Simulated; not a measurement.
Theory: DFT PBE, scalar-relativistic, plane waves, PAW. Settings: cutoff 420 eV, Γ-centred meshes spaced at most about 0.3 Å⁻¹, and about 0.25 Å⁻¹ or finer for metals (2π included), Gaussian smearing. No spin polarisation.

Each guess is relaxed in cell and atoms at zero pressure, on a coarse mesh first where it starts far from rest and then on a converged one. The steps can't lower the symmetry of the start, but it can rise. Energies are static (0 K, no zero-point motion).

Two unrelaxed guesses for Zr2TiC3:

Guess 1.

```
Zr Ti C
1.0
     3.44241    0.00000    0.00000
    -1.72120    2.98121    0.00000
     0.00000    0.00000    8.43215
Zr Ti C
2 1 3
Direct
  0.33333 0.66667 0.66667
  0.66667 0.33333 0.33333
  0.00000 0.00000 0.00000
  0.66667 0.33333 0.83333
  0.33333 0.66667 0.16667
  0.00000 0.00000 0.50000
```

Guess 2.

```
Zr Ti C
1.0
     3.44241    0.00000    0.00000
    -1.72120    2.98121    0.00000
     0.00000    0.00000    8.43215
Zr Ti C
2 1 3
Direct
  0.66667 0.33333 0.16667
  0.33333 0.66667 0.83333
  0.00000 0.00000 0.50000
  0.66667 0.33333 0.66667
  0.00000 0.00000 0.00000
  0.33333 0.66667 0.33333
```

Question: Which guess leads to the lower structure, and by how much?

Answer: Both fall into one structure. Guess 1: P-3m1 at 14.4 Å³/atom → P-3m1 at 12.1 Å³/atom; Guess 2: P-3m1 at 14.4 Å³/atom → P-3m1 at 12.1 Å³/atom. Conventional cell: a = 3.253 Å, c = 7.926 Å. Around Zr lie 6 C at 2.33 Å and 3 Ti at 3.20 Å; Ti is surrounded by 6 C at 2.24 Å and 6 Zr at 3.20 Å; C on a site of symmetry 3m is surrounded by 3 Ti at 2.24 Å and 3 Zr at 2.33 Å; C on a site of symmetry -3m has 6 Zr at 2.33 Å.

```cif
data_structure
_symmetry_space_group_name_H-M 'P 1'
_symmetry_Int_Tables_number 1
_cell_length_a 3.2535
_cell_length_b 3.2535
_cell_length_c 7.9259
_cell_angle_alpha 90.000
_cell_angle_beta 90.000
_cell_angle_gamma 120.000
_cell_volume 72.66
loop_
_atom_site_label
_atom_site_type_symbol
_atom_site_fract_x
_atom_site_fract_y
_atom_site_fract_z
_atom_site_occupancy
Zr1 Zr 0.66667 0.33333 0.17360 1
Zr2 Zr 0.33333 0.66667 0.82640 1
Ti1 Ti 0.00000 0.00000 0.50000 1
C1 C 0.66667 0.33333 0.65314 1
C2 C 0.00000 0.00000 0.00000 1
C3 C 0.33333 0.66667 0.34686 1
```

Cells without such a test can be saddle points. Shaken at random and relaxed again, the end of guess 1 came back.
